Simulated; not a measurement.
**CoO, rocksalt type: two electronic states of one cell**

An SCF can end in more than one state. Here CoO, rocksalt type, a borrowed structure type, volume estimated, is run from each state found earlier: which lies lowest, and what else changes?

Method: DFT, PBE, with U_eff = 6.86 eV on Co d, plane waves, PAW.

**1. Geometry**

The structure is cubic, space group Fm-3m (No. 225). Conventional cell: a = 4.278 Å, b = 4.278 Å, c = 4.278 Å, α = 90.00°, β = 90.00°, γ = 90.00°. Around Co (site symmetry m-3m) lie 6 O at 2.14 Å. O (site symmetry m-3m) is surrounded by 6 Co at 2.14 Å.

The coordinates stand in the input below.

The states: A, Co1 up, Co2 down (collinear spin); B, Co1 up, Co2 up (collinear spin). Each run reads its own saved solution as saved_state.

**2. State A: the run**

Input file input.yaml:

```yaml
crystal:
  lattice:
    - [4.27795116, 2.13897558, 2.13897558]
    - [2.13897558, 4.27795116, 2.13897558]
    - [2.13897558, 2.13897558, 4.27795116]
  atoms:
    - { symbol: Co, position: [0.0, 0.0, 0.0], spin: 3.0 }
    - { symbol: Co, position: [0.5, 0.5, 0.5], spin: -3.0 }
    - { symbol: O, position: [0.25, 0.25, 0.25] }
    - { symbol: O, position: [0.75, 0.75, 0.75] }
kpoints:
  mp_grid: { grid: [7, 7, 7], shift: [0, 0, 0] }
  band_path:
    path:
      - [0.0, 0.0, 0.0]
      - [0.5, 1.0, 0.5]
      - [0.875, 1.25, 0.875]
      - [1.125, 1.125, 0.75]
      - [0.0, 0.0, 0.0]
      - [1.0, 1.0, 1.0]
      - [1.0, 1.25, 0.75]
      - [0.5, 1.0, 0.5]
    npoints: 20
magnetization:
  spin_polarized: true
scf:
  occupations: { method: fermi_dirac, width: 0.0189 }
  lower_state_search: "off"
  max_iter: 200
hamiltonian:
  pseudopotentials: { kind: paw }
  xc: pbe
  hubbard:
    sites: [{ species: Co, l: d, u_eff: 6.86 }]
    projectors: all-electron-ortho-atomic
basis:
  ecutwfc: 420
  fft_grid_basis: typed
output:
  forces: true
  stress: true
  eigenvalues: true
  bader: true
  populations: true
  elf: true
  write_potential: true
  volumetric_format: npy
  dos:
    e_range: [-12, 8]
    de: 0.05
    projected: { site_lists: { Co: [Co], O: [O] } }
checkpoint:
  read: saved_state
```

Launch:

```bash
$ dft run input.yaml --threads 1 --pin off --max-ram 2560MiB --backend cpu --events-out ev --progress --plain --runs-dir out
```

Output, shortened:

```text
Warning: checkpoint.read: basis.xc_grid differs: saved 1, current 2 (points along each axis for each point of the dense box; where the key is left out runs that use forces, runs that use the stress, dielectric runs by a finite field, finite-displacement phonons, runs of [...]
Warning: RAYON_NUM_THREADS=1 ignored (pool sized by the plan → 1); use --threads N
Co: projections on atomic orbitals take those of the free atom [Ne] 3s2 3p6 3d7 4s2, of charge +0.00 (hamiltonian.pseudopotentials.projection_atoms); the dataset's partial waves leave at most 1.4e-6 of an orbital's norm unspanned inside its sphere
O: projections on atomic orbitals take those of the free atom [He] 2s2 2p4, of charge +0.00 (hamiltonian.pseudopotentials.projection_atoms); the dataset's partial waves leave at most 1.9e-8 of an orbital's norm unspanned inside its sphere
[...]
Pseudopotentials: kind: paw
Pseudopotential: Co, paw, valence charge 17, recommended cutoff 420 eV (normal), Co.paw
Pseudopotential: O, paw, valence charge 6, recommended cutoff 420 eV (normal), O.paw
Functional definition: PBE
[...]
Crystal: 4 atoms, lattice volume = 39.145 Å³
Basis set: ecut = 420 eV, 779 PW (Γ), exchange–correlation on 72×72×72 points (8 copies of the dense FFT grid, shifted against one another)
Bands: 32, of which v1, the nominal top of the filled ones, is band 23 counted from 1 (22 counted from 0)
Symmetry: 12 space group operations
Space group: R-3m (ITA 166), of the structure as read, at distance tolerance 3.4e-5 Å
[...]
SCF converged after 8 iterations
Magnetization: 0.0000 μB (23.0000 up, 23.0000 down)
Absolute magnetization: 5.6655 μB (∫|ρ↑−ρ↓|, with the PAW one-centre terms)
Spin contamination: 2.9633 ħ² per cell (⟨S²⟩ above its minimum at these occupations)
Per-site moments (μB) at R_I (Å): [(2.62806508499546, 0.8823274267499998), (-2.6280650900622535, 0.88232742675), (3.6366300973792314e-9, 0.88232742675), (3.6366300518385794e-9, 0.8823274267499998)]
Free energy (F): -11381.980216 eV
[...]
E sigma→0 (E₀):  -11381.980216 eV
Fermi energy:    13.539818 eV
[...]
--- Forces (eV/Å), atoms counted from 1 ---
  atom   1  Co    -0.00000000     0.00000000    -0.00000000
  atom   2  Co     0.00000000    -0.00000000     0.00000000
  atom   3  O      0.00000001     0.00000001     0.00000001
  atom   4  O     -0.00000001    -0.00000001    -0.00000001
[...]
--- Stress (GPa, compression-positive) ---
        8.903037      -0.633135      -0.633135
       -0.633135       8.903037      -0.633135
       -0.633135      -0.633135       8.903037
  P = ⅓ Tr σ = 8.9030 GPa (89.030 kbar)
--- Band table (eV; the first three rows and the last of 88) ---
[...]
Occupation matrices written to <dir>
--- Löwdin populations: 4 sites ---
  site symbol       q [e]    m [muB]
     0     Co     15.7544     2.7415
     1     Co     15.7544    -2.7415
     2      O      7.1149     0.0000
     3      O      7.1149     0.0000
  spilling = 0.005685 (of n_electrons = 46.000000)
--- Bader charges: 4 sites ---
  site symbol  charge [e]  shift [e]    m [muB]
     0     Co      1.3397     0.0032     2.7390
     1     Co      1.3397     0.0032    -2.7390
     2      O     -1.3397     0.0032     0.0000
     3      O     -1.3397     0.0032     0.0000
  estimated error of the sums over rays = 3.9e-4 e
```

Run time: 42 s. Hardware: 1 thread of Arm Neoverse V1, shared host; peak memory 0.52 GiB.

**3. State A: levels and charges**

Counts of states in windows (eV from the Fermi level; tetrahedra), total and projected:

| from | to | total | up | down | Co d | O p |
| --- | --- | --- | --- | --- | --- | --- |
| -9.0 | -8.0 | 1.56 | 0.78 | 0.78 | 1.09 | 0.37 |
| -8.0 | -7.0 | 5.59 | 2.79 | 2.79 | 4.38 | 1.02 |
| -7.0 | -6.0 | 2.95 | 1.48 | 1.48 | 2.16 | 0.67 |
| -6.0 | -5.0 | 3.24 | 1.62 | 1.62 | 2.15 | 0.90 |
| -5.0 | -4.0 | 2.77 | 1.39 | 1.39 | 1.71 | 0.94 |
| -4.0 | -3.0 | 3.97 | 1.99 | 1.99 | 1.46 | 2.23 |
| -3.0 | -2.0 | 3.85 | 1.93 | 1.93 | 0.93 | 2.79 |
| -2.0 | -1.0 | 2.05 | 1.02 | 1.02 | 0.45 | 1.56 |
| -1.0 | 0.0 | 0.00 | 0.00 | 0.00 | 0.00 | 0.00 |
| 0.0 | 1.0 | 0.00 | 0.00 | 0.00 | 0.00 | 0.00 |
| 1.0 | 2.0 | 0.01 | 0.00 | 0.00 | 0.00 | 0.00 |
| 2.0 | 3.0 | 0.19 | 0.09 | 0.09 | 0.07 | 0.02 |
| 3.0 | 4.0 | 4.44 | 2.22 | 2.22 | 3.85 | 0.25 |
| 4.0 | 5.0 | 1.78 | 0.89 | 0.89 | 1.37 | 0.23 |

On the mesh the valence top lies at -1.38 eV and the conduction bottom at 1.34 eV on this scale.

By element, from the tables in the log (a charge is positive for electrons lost): Löwdin charges also hold the electrons that the projection spills.

| element | atoms | Bader charge (e) | Bader volume (Å³) | Löwdin charge (e) | Bader moment, size (μB) |
| --- | --- | --- | --- | --- | --- |
| Co | 2 | +1.34 | 8.9 | +1.25 | 2.74 |
| O | 2 | -1.34 | 10.7 | -1.12 | 0.00 |

Löwdin charges rest on a small set of atomic orbitals that misses 0.6 % of the electrons, so they need not add up to the cell's charge and can differ from Bader's even in sign.

Eigenvalues of the corrected shells' occupation matrices:

| atom | shell | spin | eigenvalues |
| --- | --- | --- | --- |
| Co1 | d | up | 1.00 1.00 1.00 1.00 1.00 |
| Co1 | d | down | 0.03 0.11 0.11 1.00 1.00 |
| Co2 | d | up | 0.03 0.11 0.11 1.00 1.00 |
| Co2 | d | down | 1.00 1.00 1.00 1.00 1.00 |

The main site moments: Co1 up, Co2 down.

**4. State B: the run**

Edit input.yaml of step 2 so:

```diff
@@ -7,18 +7,8 @@
     - { symbol: Co, position: [0.0, 0.0, 0.0], spin: 3.0 }
-    - { symbol: Co, position: [0.5, 0.5, 0.5], spin: -3.0 }
+    - { symbol: Co, position: [0.5, 0.5, 0.5], spin: 3.0 }
     - { symbol: O, position: [0.25, 0.25, 0.25] }
     - { symbol: O, position: [0.75, 0.75, 0.75] }
+  symmetry: { detect: false, time_reversal: true }
 kpoints:
   mp_grid: { grid: [7, 7, 7], shift: [0, 0, 0] }
-  band_path:
-    path:
-      - [0.0, 0.0, 0.0]
-      - [0.5, 1.0, 0.5]
-      - [0.875, 1.25, 0.875]
-      - [1.125, 1.125, 0.75]
-      - [0.0, 0.0, 0.0]
-      - [1.0, 1.0, 1.0]
-      - [1.0, 1.25, 0.75]
-      - [0.5, 1.0, 0.5]
-    npoints: 20
 magnetization:
```

Launch:

```bash
$ dft run input.yaml --threads 1 --pin off --max-ram 2560MiB --backend cpu --events-out ev --progress --plain --runs-dir out
```

Output, shortened:

```text
Warning: checkpoint.read: basis.xc_grid differs: saved 1, current 2 (points along each axis for each point of the dense box; where the key is left out runs that use forces, runs that use the stress, dielectric runs by a finite field, finite-displacement phonons, runs of [...]
Warning: RAYON_NUM_THREADS=1 ignored (pool sized by the plan → 1); use --threads N
Co: projections on atomic orbitals take those of the free atom [Ne] 3s2 3p6 3d7 4s2, of charge +0.00 (hamiltonian.pseudopotentials.projection_atoms); the dataset's partial waves leave at most 1.4e-6 of an orbital's norm unspanned inside its sphere
O: projections on atomic orbitals take those of the free atom [He] 2s2 2p4, of charge +0.00 (hamiltonian.pseudopotentials.projection_atoms); the dataset's partial waves leave at most 1.9e-8 of an orbital's norm unspanned inside its sphere
[...]
[... 2 set-up lines as earlier in the session ...]
[...]
E sigma→0 (E₀):  -11381.882799 eV
Fermi energy:    13.755674 eV
[...]
--- Forces (eV/Å), atoms counted from 1 ---
  atom   1  Co     0.00000013     0.00000013     0.00000013
  atom   2  Co    -0.00000013    -0.00000013    -0.00000013
  atom   3  O     -0.00000001     0.00000000     0.00000001
  atom   4  O      0.00000001    -0.00000000    -0.00000001
[...]
--- Stress (GPa, compression-positive) ---
       10.508522      -0.712462       0.708685
       -0.712634      10.503663       0.710445
        0.709182       0.710250      10.502449
  P = ⅓ Tr σ = 10.5049 GPa (105.049 kbar)
--- Band table (eV; the first three rows and the last of 344) ---
[...]
Occupation matrices written to <dir>
--- Löwdin populations: 4 sites ---
  site symbol       q [e]    m [muB]
     0     Co     15.7390     2.7875
     1     Co     15.7390     2.7875
     2      O      7.1275     0.2031
     3      O      7.1275     0.2031
  spilling = 0.005805 (of n_electrons = 46.000000)
--- Bader charges: 4 sites ---
  site symbol  charge [e]  shift [e]    m [muB]
     0     Co      1.3497     0.0032     2.7965
     1     Co      1.3497     0.0032     2.7965
     2      O     -1.3497     0.0032     0.2035
     3      O     -1.3497     0.0032     0.2035
  estimated error of the sums over rays = 3.7e-4 e
```

Run time: 2 min. Hardware: 1 thread of Arm Neoverse V1, shared host; peak memory 0.74 GiB.

**5. What state B looks like**

Counts of states in windows (eV from the Fermi level; tetrahedra), total and projected:

| from | to | total | up | down | Co d | O p |
| --- | --- | --- | --- | --- | --- | --- |
| -9.0 | -8.0 | 3.48 | 3.47 | 0.00 | 2.70 | 0.66 |
| -8.0 | -7.0 | 3.30 | 2.78 | 0.51 | 2.52 | 0.65 |
| -7.0 | -6.0 | 4.49 | 3.02 | 1.46 | 3.36 | 0.90 |
| -6.0 | -5.0 | 2.60 | 0.73 | 1.87 | 1.88 | 0.63 |
| -5.0 | -4.0 | 3.24 | 1.74 | 1.50 | 1.47 | 1.47 |
| -4.0 | -3.0 | 4.28 | 1.34 | 2.94 | 1.33 | 2.73 |
| -3.0 | -2.0 | 3.11 | 1.39 | 1.72 | 0.74 | 2.29 |
| -2.0 | -1.0 | 1.42 | 1.42 | 0.00 | 0.23 | 1.15 |
| -1.0 | 0.0 | 0.03 | 0.03 | 0.00 | 0.00 | 0.02 |
| 0.0 | 1.0 | 0.00 | 0.00 | 0.00 | 0.00 | 0.00 |
| 1.0 | 2.0 | 0.02 | 0.01 | 0.00 | 0.00 | 0.00 |
| 2.0 | 3.0 | 1.02 | 0.05 | 0.97 | 0.85 | 0.03 |
| 3.0 | 4.0 | 3.97 | 0.10 | 3.87 | 3.50 | 0.20 |
| 4.0 | 5.0 | 1.54 | 0.22 | 1.33 | 1.03 | 0.26 |

On the mesh the valence top lies at -0.83 eV and the conduction bottom at 0.83 eV on this scale.

By element, from the tables in the log (a charge is positive for electrons lost): Löwdin charges also hold the electrons that the projection spills.

| element | atoms | Bader charge (e) | Bader volume (Å³) | Löwdin charge (e) | Bader moment, size (μB) |
| --- | --- | --- | --- | --- | --- |
| Co | 2 | +1.35 | 8.9 | +1.26 | 2.80 |
| O | 2 | -1.35 | 10.7 | -1.13 | 0.20 |

Löwdin charges rest on a small set of atomic orbitals that misses 0.6 % of the electrons, so they need not add up to the cell's charge and can differ from Bader's even in sign.

Occupation eigenvalues of the Hubbard shells:

| atom | shell | spin | eigenvalues |
| --- | --- | --- | --- |
| Co1 | d | up | 1.00 1.00 1.00 1.00 1.00 |
| Co1 | d | down | 0.03 0.10 0.10 0.99 0.99 |
| Co2 | d | up | 1.00 1.00 1.00 1.00 1.00 |
| Co2 | d | down | 0.03 0.10 0.10 0.99 0.99 |

The main site moments: Co1 up, Co2 up.

**6. Results**

| state | free energy (meV/atom) | largest site moment (μB) | size of the net moment (μB/cell) | gap (eV) | pressure (GPa) | largest force (eV/Å) | SCF cycles |
| --- | --- | --- | --- | --- | --- | --- | --- |
| A | 0.0 | 2.63 | 0.00 | 2.70 | 8.9 | 0.00 | 8 |
| B | 24.4 | 2.66 | 6.00 | 1.66 | 10.5 | 0.00 | 10 |

State A lies lowest, 24.4 meV per atom under state B. Gaps that take in a band path and gaps read on the mesh alone aren't sampled alike. At the same volume their pressures differ by 1.6 GPa. Every run converged, so convergence alone does not show that a state is the lowest.

Limits of this run: gaps of Fe, Co and Ni magnets can come out low on these datasets.
